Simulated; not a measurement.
**Al₂SbP: Seebeck coefficient and carrier response**

Computed with DFT PBEsol, scalar-relativistic, plane waves, PAW. Settings: 420 eV plane-wave cutoff, Γ-centred 12×12×6 mesh, Gaussian smearing of 0.02 eV. No spin polarisation.

The cell, relaxed at this level:
```xyz
4
Lattice="4.0904 0.0000 0.0000 -2.0452 3.5424 0.0000 0.0000 0.0000 6.7646" Properties=species:S:1:pos:R:3 pbc="T T T"
Al    0.0000    2.3616    0.1745
Al    2.0452    1.1808    3.2259
Sb    2.0452    1.1808    5.8840
P     0.0000    2.3616    2.5537
```

The cell was built by swapping an element in a database structure (itself possibly hypothetical) and relaxing; it need not be the stable form of this composition. Spin–orbit coupling is left out, which matters for heavy elements.

Constant relaxation time and rigid bands. The levels are interpolated over the whole zone and filled by a Fermi function at the stated temperature, with the chemical potential set by the electron count. The Kohn–Sham gap on the mesh is 0.27 eV and isn't corrected.

Question: Give the Seebeck coefficient (μV/K; xx, yy, zz) and the conductivity masses (m_e; principal values, sorted) at 300 K against doping (cm⁻³).

Answer:
```
doping S              m*
n 1e18  -272 -272 -261  0.16 0.16 0.25
n 1e19   -111 -111 -98  0.17 0.17 0.29
n 1e20   -104 -104 -92  0.22 0.22 0.49
n 1e21     -55 -55 -36  0.28 0.28 1.00
p 1e18     498 498 477  0.40 0.40 1.87
p 1e19     307 307 294  0.40 0.40 1.91
p 1e20     133 133 116  0.41 0.41 2.06
p 1e21        34 34 16  0.42 0.42 4.62
```

Question: At 10¹⁸ cm⁻³, which carrier is lighter?

Answer: Electrons, 0.18 against 0.54 m_e (harmonic means of the principal values).

Cost: 1 run of about 6 core-minutes, on Arm Neoverse V2 (shared hosts).